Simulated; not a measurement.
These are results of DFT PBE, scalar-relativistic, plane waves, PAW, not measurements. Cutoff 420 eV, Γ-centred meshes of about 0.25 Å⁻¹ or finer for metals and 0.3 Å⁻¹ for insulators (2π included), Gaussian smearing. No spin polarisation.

A search over trial structures of Ir4Pt3 gave this relaxed cell.

```
Ir Pt
1.0
     2.77112    0.00000    0.00000
    -1.38556    2.39986    0.00000
     0.00000    0.00000   15.80703
Ir Pt
4 3
Direct
  0.33333 0.66667 0.35900
  0.66667 0.33333 0.64100
  0.66667 0.33333 0.93220
  0.33333 0.66667 0.06780
  0.00000 0.00000 0.21302
  0.00000 0.00000 0.78698
  0.00000 0.00000 0.50000
```

Q: Does it survive phonon and random-displacement tests?

A: As far as tested, yes. The phonons on a 3×3×1 q mesh of the computed 7-atom cell show no imaginary mode. (Phonon run: 12×12×2 k mesh, Gaussian smearing of 0.10 eV.) After random moves of the atoms it relaxes back. The optical modes at Γ run from 34 to 196 cm⁻¹. Around Ir on its first site lie 6 Pt at 2.74–2.81 Å and 6 Ir at 2.77 Å; Ir on its second site has 9 Ir at 2.67–2.77 Å and 3 Pt at 2.80 Å; around Pt on a site of symmetry 3m lie 6 Pt at 2.77 Å and 6 Ir at 2.80–2.81 Å; Pt on a site of symmetry -3m has 6 Ir at 2.74 Å and 6 Pt at 2.77 Å. The phonon run warned that its eigensolver hadn't fully converged.

These runs have no spin–orbit coupling, which can matter for Ir and Pt. The cell is a metal run without spin; a magnetic state may lie lower. Phonons of metals hang on the k mesh and the smearing.

Wall-clock times, where recorded: PBE cell relaxation (7 atoms), 90 s on one thread; PBE phonon run, 22 min on 3 threads. They ran on Arm Neoverse V2. Launch command of the longer: `dft run input.yaml --threads 3 --pin off --max-ram 7680MiB --backend cpu --events-out ev --progress --plain --runs-dir out`. This isn't a like-for-like benchmark. The hosts were shared, so the times are rough. The program was a development build.
